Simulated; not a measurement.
Theory: DFT PBE, scalar-relativistic, plane waves, PAW. Settings: cutoff 420 eV, Γ-centred meshes spaced at most about 0.3 Å⁻¹, and about 0.25 Å⁻¹ or finer for metals (2π included), Gaussian smearing. No spin polarisation.

These are static total energies at zero pressure.

Compare these two cells of TaH2Br3, each relaxed at this level.

1.

```
CELL_PARAMETERS angstrom
3.36804 0.00000 0.00000
-1.68402 2.91681 0.00000
0.00000 0.00000 13.15988
ATOMIC_POSITIONS crystal
Ta 0.33333 0.66667 0.14928
H 0.33333 0.66667 0.65968
H 0.66667 0.33333 0.19346
Br 0.66667 0.33333 0.00223
Br 0.66667 0.33333 0.66104
Br 0.33333 0.66667 0.33430
```

2.

```
CELL_PARAMETERS angstrom
3.36573 0.00000 0.00000
-1.68287 2.91481 0.00000
0.00000 0.00000 10.51258
ATOMIC_POSITIONS crystal
Ta 0.00000 0.00000 0.00000
H 0.66667 0.33333 0.96217
H 0.33333 0.66667 0.03783
Br 0.66667 0.33333 0.20013
Br 0.33333 0.66667 0.79987
Br 0.00000 0.00000 0.50000
```

Task: Which is lower in energy, and by how much?

Result: Cell 1 is lower, by 87 meV/atom. Cell 1 has space group P3m1 (No. 156), 21.5 Å³/atom and a gap of 0.29 eV on its mesh; cell 2 has space group P-3m1 (No. 164), 17.2 Å³/atom and no gap. Counting Br or H atoms around Ta (for each partner element, those within 1.25 times its shortest distance or 1.15 times the sum of covalent radii, where it is the nearest in units of that sum or under 1.3), cell 1 has Ta 7 and cell 2 has Ta 12. In cell 1, around Ta lie 3 H at 2.03 Å, 1 Br at 2.43 Å and 3 Br at 2.74 Å; H on its first site is surrounded by 3 Br at 1.94 Å; Br on its first site has 1 H at 2.52 Å and 3 Ta at 2.74 Å; 3 more sites not described. In cell 2, Ta is surrounded by 6 H at 1.98 Å and 6 Br at 2.86 Å; H is surrounded by 3 Ta at 1.98 Å, 3 H at 2.10 Å and 4 Br at 2.50–2.59 Å; Br on a site of symmetry 3m is surrounded by 4 H at 2.50–2.59 Å, 3 Ta at 2.86 Å, 6 Br at 3.37 Å and 3 Br at 3.70 Å; 1 more site not described. Both come from invented guesses. The lowest form computed isn't among them: it has space group P3m1 (No. 156), 21.6 Å³/atom and lies 5 meV/atom below the best shown.

No dispersion correction is applied, so the spacing and binding between layers, chains or molecules are poorly described (P3m1, P-3m1), and this can change margins and order among such cells. These runs have no spin–orbit coupling, which can matter for Ta. Kohn–Sham gaps at this level usually fall short of measured ones. With hydrogen, zero-point motion can shift such differences by 10 meV/atom or more. Cells relaxed within their symmetry can be saddle points. Some types were kept out of the candidates beforehand, so the set may lack a known form.
